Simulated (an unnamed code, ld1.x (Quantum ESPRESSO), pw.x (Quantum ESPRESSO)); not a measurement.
Equation-of-state test of one TM potential (Sn (Z = 50))

tin, norm-conserving Troullier–Martins (Kleinman–Bylander form), made with ld1.x (Quantum ESPRESSO) 7.5 (PBE, scalar-relativistic). Core [Kr], reference 4d10 5s2 5p2. Waves: 5s (bound): rc 1.80 bohr; 5p (bound): rc 2.10 bohr; 4d (bound): rc 1.50 bohr. Local part: the d channel. Core correction: Bessel-smoothed model core inside 1.45 bohr.

Crystal test: sc Sn in pw.x 7.5, no spin, 11³ k-points, Fermi–Dirac smearing 0.01 Ry, cutoffs 170/680 Ry. The reference is all-electron LAPW (unnamed code) with the same functional, mesh and smearing; V0 and B0 come from Birch–Murnaghan fits to the pressures at five volumes. Errors are pseudo minus all-electron; Δ is the rms difference of the E(V) curves that follow from these fits, minima aligned, over ±6 % about the mean V0. Mesh and smearing are coarse, so the numbers serve the comparison and aren't converged zero-temperature values; the lattice is a test structure that the element need not adopt.

All-electron: a0 = 3.093 Å (V0 = 29.58 Å³/atom), B0 = 45.2 GPa.

Question: How far does the potential miss the all-electron equation of state?

Answer: mean pressure error (GPa): -40.70. The pressure does not cross zero within the volumes sampled, so no fit is given. This is a poor potential for the solid. The pseudo pressure rises with volume over the whole range, a mechanical instability. Note: ghost states, extra bound levels that the all-electron valence spectrum of the same l lacks: s at -165.5 eV, p at -54.6 eV. A true bound ghost makes a file unfit for plane-wave use. Atomic configuration tests: 2 of 7 tests not solved or not reliable.

```csv
V (Å³/atom),P all-electron (GPa),P pseudo (GPa)
28.358,2.11,-44.47
29.104,0.76,-42.63
29.850,-0.40,-40.87
30.596,-1.41,-39.19
31.343,-2.28,-37.58
```

Question: At the middle volume, how do free energy and pressure move when the wave cutoff is lowered (ecutrho kept at four times it)?

Answer:

```tsv
cutoff (Ry)	shift of F (meV/atom)	shift of P (GPa)
76	+437.2	-1.98
102	+200.4	-3.97
136	+12.6	-0.57
```

The run at the middle volume (56 k-points, 37 iterations) took about 3.8 min on one core of a shared host (Neoverse-V2, 96 threads, 742 GiB, load 77).
